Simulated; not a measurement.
# Na started on a Ga site in wurtzite GaN, 96 atoms, charge −1

Computed with DFT, PBEsol, PAW, plane waves.

Command:

```sh
dft run in.yaml --threads 8 --pin off --max-ram 118750MiB --runs-dir r --events-out ev --progress --plain --backend cuda --devices 0, --max-vram 170GiB
```

The input less its lattice and atoms (starting moments on atoms near the defect: 1 μB in all):

```yaml
crystal:
  symmetry: { detect: false }
kpoints:
  mp_grid: { grid: [1, 1, 1], shift: [0.25, 0.25, 0.25] }
hamiltonian:
  xc: pbesol
total_charge: -1
magnetization:
  spin_polarized: true
scf:
  occupations: { method: fermi_dirac, width: 0.01 }
relax:
  f_tol: 0.03
  max_steps: 80
  escape_saddle: false
  adjacent_minimum: "off"
output:
  forces: true
  eigenvalues: true
  populations: true
  charged_corrections: { epsilon: 9.5 }
```

Start:

```xyz
96
Lattice="9.5482 0.0000 0.0000 0.0000 11.0254 0.0000 0.0000 0.0000 10.3712" Properties=species:S:1:pos:R:3 pbc="T T T"
Ga    1.5751    0.8896    2.5702
Ga    1.5873    0.9162    7.7905
Ga    9.5236    3.6530    2.6059
Ga    9.5382    3.6452    7.7946
Ga    4.7902    0.9182    2.5959
Ga    4.7812    0.9291    7.7619
Ga    3.1968    3.7007    2.5765
Ga    3.2195    3.6881    7.7759
Ga    1.5858    6.4178    2.5839
Ga    1.5966    6.4211    7.7968
Ga    9.5393    9.1931    2.6217
Ga    9.5477    9.1986    7.7457
Ga    7.9450    0.9334    2.6083
Ga    7.9152    0.9186    7.7635
Ga    6.3579    3.6638    2.5893
Ga    6.3500    3.6515    7.7625
Ga    4.7624    6.4059    2.5679
Ga    4.7983    6.3869    7.7759
Ga    3.2013    9.1660    2.5609
Ga    3.1804    9.1881    7.7516
Ga    7.9313    6.4107    2.5706
Ga    7.9723    6.4064    7.7588
Ga    6.3584    9.1866    2.6115
Ga    6.3206    9.1686    7.7515
Ga    9.5430    1.8404    5.1430
Ga    9.5442    1.8002    0.0195
Ga    3.1635    1.8279    5.1771
Ga    3.1623    1.8432   10.3384
Ga    1.5643    4.5694    5.1846
Ga    1.5640    4.6207    0.0355
Ga    9.5469    7.3287    5.1929
Ga    9.5413    7.3747   10.3480
Ga    6.3836    1.8472    5.1844
Ga    6.3671    1.8625    0.0155
Ga    4.7630    4.5932   10.3586
Ga    3.1693    7.3670    5.1921
Ga    3.1828    7.3449    0.0156
Ga    1.5817   10.1395    5.1808
Ga    1.5895   10.0935    0.0194
Ga    7.9657    4.5578    5.1822
Ga    7.9756    4.5521    0.0042
Ga    6.3843    7.3518    5.1893
Ga    6.3880    7.3919    0.0101
Ga    4.7722   10.0647    5.2026
Ga    4.7882   10.1064   10.3709
Ga    7.9577   10.1372    5.1768
Ga    7.9495   10.1273   10.3554
N     9.5288    1.8399    1.9932
N     0.0081    1.8217    7.0922
N     3.1961    1.8435    1.9679
N     3.1591    1.8498    7.1135
N     1.6018    4.5667    1.9516
N     1.5914    4.6016    7.1132
N     0.0177    7.3633    1.9554
N     9.5162    7.3934    7.1020
N     6.3510    1.8445    1.9290
N     6.3805    1.8458    7.1256
N     4.7297    4.5887    1.9660
N     4.8026    4.5963    7.1484
N     3.1873    7.3745    1.9421
N     3.2026    7.3593    7.1348
N     1.6178   10.0996    1.9717
N     1.6106   10.1046    7.1389
N     7.9359    4.6046    1.9317
N     7.9500    4.6142    7.0796
N     6.3920    7.3627    1.9440
N     6.3878    7.3579    7.1290
N     4.7724   10.1114    1.9582
N     4.7454   10.0956    7.1527
N     7.9383   10.0940    1.9575
N     7.9648   10.1168    7.1423
N     1.5698    0.9331    4.5143
N     1.5856    0.8840    9.7484
N     9.5225    3.6723    4.5254
N     0.0249    3.6627    9.7235
N     4.7804    0.9250    4.5414
N     4.7886    0.9329    9.7203
N     3.1818    3.6975    4.5260
N     3.1805    3.6712    9.7154
N     1.5876    6.4344    4.5343
N     1.5836    6.4289    9.7340
N     9.5340    9.1747    4.5531
N     9.5062    9.1596    9.7215
N     7.9486    0.9143    4.5292
N     7.9581    0.9123    9.7598
N     6.3506    3.6796    4.5117
N     6.3893    3.6528    9.6948
N     4.7678    6.4161    4.5489
N     4.7596    6.4023    9.7322
N     3.1840    9.1866    4.5217
N     3.1731    9.1657    9.7083
N     7.9358    6.4449    4.5139
N     7.9339    6.4184    9.7318
N     6.3382    9.1920    4.5611
N     6.3823    9.2011    9.7290
Na    4.8038    4.5892    5.2164
```

Steps:

| step | energy less the first (eV) | largest force component (eV/Å) |
| --- | --- | --- |
| start | 0.000 | 3.780 |
| 1 | -1.785 | 2.010 |
| 2 | -2.637 | 0.223 |
| 3 | -2.648 | 0.260 |
| 4 | -2.658 | 0.035 |
| 5 | -2.659 | 0.013 |

End:

```xyz
96
Lattice="9.5482 0.0000 0.0000 0.0000 11.0254 0.0000 0.0000 0.0000 10.3712" Properties=species:S:1:pos:R:3 pbc="T T T"
Ga    1.5858    0.9152    2.5963
Ga    1.5850    0.9168    7.7736
Ga    9.5458    3.6829    2.5950
Ga    9.5472    3.6762    7.7709
Ga    4.7693    0.9131    2.5915
Ga    4.7692    0.9180    7.7665
Ga    3.1578    3.6593    2.5690
Ga    3.1955    3.6769    7.7889
Ga    1.5916    6.4300    2.5901
Ga    1.5953    6.4295    7.7677
Ga    9.5453    9.1831    2.5890
Ga    9.5456    9.1789    7.7800
Ga    7.9542    0.9172    2.5958
Ga    7.9567    0.9175    7.7747
Ga    6.3801    3.6631    2.5643
Ga    6.3489    3.6774    7.7927
Ga    4.7724    6.4593    2.5816
Ga    4.7725    6.4118    7.7803
Ga    3.1759    9.1832    2.5962
Ga    3.1805    9.1846    7.7706
Ga    7.9527    6.4309    2.5900
Ga    7.9494    6.4302    7.7680
Ga    6.3663    9.1839    2.5961
Ga    6.3617    9.1860    7.7712
Ga    9.5441    1.8460    5.1761
Ga    9.5458    1.8389   10.3705
Ga    3.1531    1.8186    5.1796
Ga    3.1770    1.8238   10.3652
Ga    1.5950    4.6013    5.1905
Ga    1.5832    4.5943   10.3625
Ga    9.5471    7.3390    5.1815
Ga    9.5465    7.3423   10.3684
Ga    6.3769    1.8152    5.1851
Ga    6.3653    1.8240   10.3657
Ga    4.7706    4.5911   10.3492
Ga    3.1916    7.3695    5.1745
Ga    3.1756    7.3546   10.3631
Ga    1.5692   10.0983    5.1889
Ga    1.5868   10.1034   10.3687
Ga    7.9536    4.6022    5.1930
Ga    7.9614    4.5940   10.3639
Ga    6.3537    7.3723    5.1755
Ga    6.3689    7.3543   10.3632
Ga    4.7693   10.1031    5.1747
Ga    4.7715   10.1036   10.3687
Ga    7.9718   10.1012    5.1893
Ga    7.9566   10.1035   10.3691
N     9.5449    1.8414    1.9523
N     9.5451    1.8379    7.1315
N     3.1792    1.8101    1.9340
N     3.1734    1.8288    7.1367
N     1.5742    4.6045    1.9304
N     1.5906    4.5920    7.1413
N     9.5467    7.3486    1.9490
N     9.5467    7.3462    7.1336
N     6.3616    1.8129    1.9365
N     6.3676    1.8290    7.1391
N     4.7704    4.5930    1.9593
N     4.7744    4.5855    7.3372
N     3.1619    7.3585    1.9305
N     3.1814    7.3537    7.1350
N     1.5845   10.1044    1.9468
N     1.5827   10.1017    7.1414
N     7.9684    4.6040    1.9334
N     7.9554    4.5917    7.1423
N     6.3837    7.3593    1.9304
N     6.3645    7.3550    7.1358
N     4.7718   10.0972    1.9509
N     4.7714   10.1035    7.1300
N     7.9585   10.1059    1.9476
N     7.9610   10.1028    7.1411
N     1.5549    0.8835    4.5445
N     1.5797    0.9111    9.7253
N     9.5467    3.6823    4.5442
N     9.5453    3.6700    9.7209
N     4.7669    0.9189    4.5453
N     4.7706    0.9112    9.7191
N     2.9572    3.5422    4.4474
N     3.1608    3.6580    9.7583
N     1.5923    6.4359    4.5435
N     1.5864    6.4317    9.7182
N     9.5433    9.1671    4.5405
N     9.5446    9.1801    9.7309
N     7.9768    0.8940    4.5446
N     7.9608    0.9116    9.7262
N     6.5904    3.5415    4.4487
N     6.3815    3.6584    9.7621
N     4.7745    6.6737    4.4500
N     4.7713    6.4506    9.7540
N     3.1567    9.2224    4.5441
N     3.1772    9.1935    9.7232
N     7.9518    6.4358    4.5446
N     7.9564    6.4307    9.7185
N     6.3847    9.2271    4.5441
N     6.3645    9.1937    9.7235
Na    4.7706    4.5889    5.1300
```

The calculation finished and met its thresholds.

Time: 9 s of wall time on one NVIDIA GB200 with 8 processor threads, on a host shared with other runs; peak host memory 2.1 GiB.

Q: How much energy did the relaxation gain, and which atom moved most?

A: 2.66 eV in 5 steps, from a start with small random displacements; atom 78 (N) moved 0.28 Å, the median atom 0.04 Å (drift of the whole cell removed).

The moment started at 1 μB and ended at 1.0 μB; no other spin state is shown. The one k point has no symmetry partners, which can distort the end along one axis.
